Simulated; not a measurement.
Method: DFT PBE, scalar-relativistic, plane waves, PAW. All cells share a 420 eV cutoff and Γ-centred k meshes spaced at most about 0.3 Å⁻¹ (2π included). No spin polarisation.

Each guess is relaxed in cell and atoms at zero pressure, on a coarse mesh first where it starts far from rest and then on a converged one. The steps can't lower the symmetry of the start, but it can rise. Energies are static (0 K, no zero-point motion).

Two unrelaxed guesses for Al3B2As5:

Guess 1.

Space group I-4m2 (No. 119). a = 3.718 Å, b = 3.718 Å, c = 26.287 Å, α = 90.00°, β = 90.00°, γ = 90.00°
| atom | site | symmetry | x | y | z |
| --- | --- | --- | --- | --- | --- |
| Al | 4e | 2mm. | 0.0000 | 0.0000 | 0.2000 |
| Al | 2a | -4m2 | 0.0000 | 0.0000 | 0.0000 |
| B | 4e | 2mm. | 0.5000 | 0.5000 | 0.1000 |
| As | 4f | 2mm. | 0.5000 | 0.0000 | 0.1500 |
| As | 2c | -4m2 | 0.0000 | 0.5000 | 0.2500 |
| As | 4f | 2mm. | 0.0000 | 0.5000 | 0.4500 |

Guess 2.

Space group I-4m2 (No. 119). a = 3.718 Å, b = 3.718 Å, c = 26.287 Å, α = 90.00°, β = 90.00°, γ = 90.00°
| atom | site | symmetry | x | y | z |
| --- | --- | --- | --- | --- | --- |
| Al | 4e | 2mm. | 0.5000 | 0.5000 | 0.4000 |
| Al | 2b | -4m2 | 0.5000 | 0.5000 | 0.0000 |
| B | 4e | 2mm. | 0.5000 | 0.5000 | 0.2000 |
| As | 4f | 2mm. | 0.5000 | 0.0000 | 0.3500 |
| As | 4f | 2mm. | 0.0000 | 0.5000 | 0.4500 |
| As | 2c | -4m2 | 0.0000 | 0.5000 | 0.2500 |

Problem. Do they relax into the same structure? If not, which is lower?

Solution. No. Guess 2 ends lower, by 27 meV/atom. Guess 1: I-4m2 at 18.2 Å³/atom → I-4m2 at 19.5 Å³/atom; Guess 2: I-4m2 at 18.2 Å³/atom → I-4m2 at 19.4 Å³/atom. Counting As atoms around Al and B (those within 1.25 times the shortest such distance or 1.15 times the sum of covalent radii), the end of guess 1 and the end of guess 2 both have Al 4, B 4. End of guess 1. Conventional cell: a = 3.750 Å, c = 27.685 Å. Al on a site of symmetry 2mm has 4 As at 2.42–2.43 Å; B is surrounded by 4 As at 2.20 Å; around As on a site of symmetry 2mm lie 2 B at 2.20 Å and 2 Al at 2.43 Å; 3 more sites not described. End of guess 2. Conventional cell: a = 3.751 Å, c = 27.543 Å. Al on a site of symmetry 2mm has 4 As at 2.42–2.43 Å; around B lie 4 As at 2.19–2.20 Å; As on a site of symmetry 2mm has 2 B at 2.20 Å and 2 Al at 2.43 Å; 3 more sites not described.

Ends held by symmetry can be saddle points.
